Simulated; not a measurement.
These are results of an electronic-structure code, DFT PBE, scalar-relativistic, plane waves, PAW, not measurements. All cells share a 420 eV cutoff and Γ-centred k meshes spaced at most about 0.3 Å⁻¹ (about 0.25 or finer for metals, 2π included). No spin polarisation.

These are static total energies at zero pressure.

Two relaxed structures of ZnPd₄F₃:

1.

```xyz
8
Lattice="5.4659 0.0000 0.0000 -2.7330 4.7336 0.0000 0.0000 0.0000 4.4745" Properties=species:S:1:pos:R:3 pbc="T T T"
Zn    0.0000    0.0000    0.0000
Pd    2.7330    0.0000    2.2372
Pd   -1.3665    2.3668    2.2372
Pd    1.3665    2.3668    2.2372
Pd    0.0000    0.0000    2.2372
F     2.7330    0.0000    0.0000
F    -1.3665    2.3668    0.0000
F     1.3665    2.3668    0.0000
```

2.

```xyz
8
Lattice="3.2115 -6.2836 0.0000 3.2115 6.2836 0.0000 0.0000 0.0000 2.9702" Properties=species:S:1:pos:R:3 pbc="T T T"
Zn    0.0000    0.0000    1.4851
Pd    1.4010   -1.5045    0.0000
Pd    5.0219   -1.5045    0.0000
Pd    1.4010    1.5045    0.0000
Pd    5.0219    1.5045    0.0000
F     3.2115    2.9118    0.0000
F     3.2115   -2.9118    0.0000
F     3.2115    0.0000    0.0000
```

**Question.** Which form is favoured at zero pressure, and by what margin per atom?

**Answer.** Cell 2 is lower, by 74 meV/atom. Cell 1 has space group P6/mmm (No. 191), 14.5 Å³/atom and no gap on its mesh; cell 2 has space group Cmmm (No. 65), 15.0 Å³/atom and no gap. Counting F atoms around Pd and Zn (those within 1.25 times the shortest such distance or 1.15 times the sum of covalent radii; the shortest distance is added where it is long for a bond; a slash parts the counts of unlike sites), cell 1 has Zn 6 from 2.7 Å, Pd 2/12 from 3.5 Å and cell 2 has Zn 8 from 3.5 Å, Pd 3. The lower one is the more open, so pressure narrows the difference. In cell 1, Zn has 2 Pd at 2.24 Å and 6 F at 2.73 Å; Pd on a site of symmetry mmm is surrounded by 2 F at 2.24 Å and 6 Pd at 2.73 Å; F is surrounded by 2 Pd at 2.24 Å, 2 Zn at 2.73 Å and 4 F at 2.73 Å; 1 more site not described. In cell 2, Zn is surrounded by 8 Pd at 2.54 Å and 2 Zn at 2.97 Å; Pd has 3 F at 2.29–2.35 Å and 2 Zn at 2.54 Å; F on a site of symmetry m2m is surrounded by 4 Pd at 2.29–2.33 Å; 1 more site not described. Both come from invented guesses.

In P6/mmm, Cmmm an odd number of electrons in the primitive cell allows no gap without spin; a larger cell or a magnetic state could open one. A magnetic state wasn't ruled out in cells without spin, among them P6/mmm, Cmmm. Cells relaxed within their symmetry can be saddle points.
